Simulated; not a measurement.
Piezoelectric tensor of B₂O₃

Method: DFT PBE, scalar-relativistic, plane waves, PAW. Plane waves to 420 eV; Γ-centred k mesh 6×6×6; fixed occupations. No spin polarisation.

The cell, relaxed at this level:
```
CELL_PARAMETERS angstrom
-3.45499 3.45499 3.45499
3.45499 -3.45499 3.45499
3.45499 3.45499 -3.45499
ATOMIC_POSITIONS crystal
B 0.68616 0.68616 0.68616
B 0.00000 0.81384 0.50000
B 0.50000 0.00000 0.81384
B 0.81384 0.50000 0.00000
O 0.76476 0.75000 0.51476
O 0.51476 0.76476 0.75000
O 0.75000 0.51476 0.76476
O 0.25000 0.98524 0.73524
O 0.98524 0.73524 0.25000
O 0.73524 0.25000 0.98524
```

It was reached by relaxing an invented guess, and it needn't be the stable form of this composition.

Problem. Give the relaxed-ion proper piezoelectric stress tensor e_iJ (C/m², Voigt columns xx yy zz yz xz xy).

Solution.
```
x    0.000  0.000  0.000 -0.075  0.000  0.000
y    0.000  0.000  0.000  0.000 -0.075  0.000
z    0.000  0.000  0.000  0.000  0.000 -0.075
```
Signs follow the orientation of the cell as given.

Problem. With the elastic constants (GPa, Voigt order)
```
13.7  8.0  8.1  0.0  0.0  0.0
 8.1 13.7  8.0  0.0  0.0  0.0
 8.0  8.1 13.7  0.0  0.0  0.0
 0.0  0.0  0.0  4.4  0.0  0.0
 0.0  0.0  0.0  0.0  4.4  0.0
 0.0  0.0  0.0  0.0  0.0  4.4
```
find the strain coefficients d = e·C⁻¹ (pC/N).

Solution.
```
x     0.0   0.0   0.0 -17.1   0.0   0.0
y     0.0   0.0   0.0   0.0 -17.1   0.0
z     0.0   0.0   0.0   0.0   0.0 -17.1
```

Cost: the PBE elastic-constant run behind this (10 atoms in its input) needed 3 min of wall time on 4 threads of Arm Neoverse V2, with a peak memory of 0.73 GiB. The command was `dft run input.yaml --threads 4 --pin off --max-ram 8192MiB --backend cpu --events-out ev --progress --plain --runs-dir out`. The host was shared with other jobs. The program was a development build.
